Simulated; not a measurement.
The calculation used an electronic-structure code, DFT PBE, scalar-relativistic, plane waves, PAW. All cells share a 420 eV cutoff and Γ-centred k meshes spaced at most about 0.3 Å⁻¹ (about 0.25 or finer for metals, 2π included). No spin polarisation in the final relaxations.

Temperature and zero-point effects are left out.

Two relaxed structures of Na3TlC:

1.

```yaml
crystal:
  lattice:
    - [6.70908, 0.00000, 0.00000]
    - [-3.35454, 5.81023, 0.00000]
    - [0.00000, 0.00000, 6.67662]
  atoms:
    - { symbol: Na, position: [0.50000, 0.50000, 0.73381] }
    - { symbol: Na, position: [0.00000, 0.50000, 0.73381] }
    - { symbol: Na, position: [0.50000, 0.00000, 0.73381] }
    - { symbol: Na, position: [0.00000, 0.50000, 0.26619] }
    - { symbol: Na, position: [0.50000, 0.50000, 0.26619] }
    - { symbol: Na, position: [0.50000, 0.00000, 0.26619] }
    - { symbol: Tl, position: [0.00000, 0.00000, 0.50000] }
    - { symbol: Tl, position: [0.00000, 0.00000, 0.00000] }
    - { symbol: C, position: [0.66667, 0.33333, 0.50000] }
    - { symbol: C, position: [0.33333, 0.66667, 0.50000] }
```

2.

```yaml
crystal:
  lattice:
    - [4.99205, 0.00000, 0.00000]
    - [0.00000, 4.99205, 0.00000]
    - [0.00000, 0.00000, 4.99205]
  atoms:
    - { symbol: Na, position: [0.50000, 0.50000, 0.00000] }
    - { symbol: Na, position: [0.00000, 0.50000, 0.50000] }
    - { symbol: Na, position: [0.50000, 0.00000, 0.50000] }
    - { symbol: Tl, position: [0.00000, 0.00000, 0.00000] }
    - { symbol: C, position: [0.50000, 0.50000, 0.50000] }
```

**Question.** Which would you expect to be lower, and how large is the difference?

**Answer.** Cell 2 is lower, by 61 meV/atom. Cell 1 has space group P6/mmm (No. 191), 26.0 Å³/atom and no gap on its mesh; cell 2 has the antiperovskite type, space group Pm-3m (No. 221), 24.9 Å³/atom and no gap. Counting Na or Tl atoms around C (for each partner element, those within 1.25 times its shortest distance or 1.15 times the sum of covalent radii, where it is the nearest in units of that sum or under 1.3), cell 1 and cell 2 both have C 6. The denser one is the lower, and pressure would at first widen the difference. Even the lower one lies +0.76 eV/atom against the reference forms of the elements (uncorrected), so neither is stable at this level. Both come from invented guesses.

Spin–orbit coupling, which can matter for Tl, is left out. Cells relaxed within their symmetry can be saddle points.

Run times: of two of the runs behind this (PBE cell relaxation; inputs of 5 to 10 atoms), the shorter took 11 s of wall time and the longer 95 s, on one thread of AMD EPYC 7R13 (Zen 3). Launch command: `dft run input.yaml --threads 1 --pin off --max-ram 2560MiB --backend cpu --events-out ev --progress --plain --runs-dir out`. The hosts were shared with other jobs. The program was a development build.
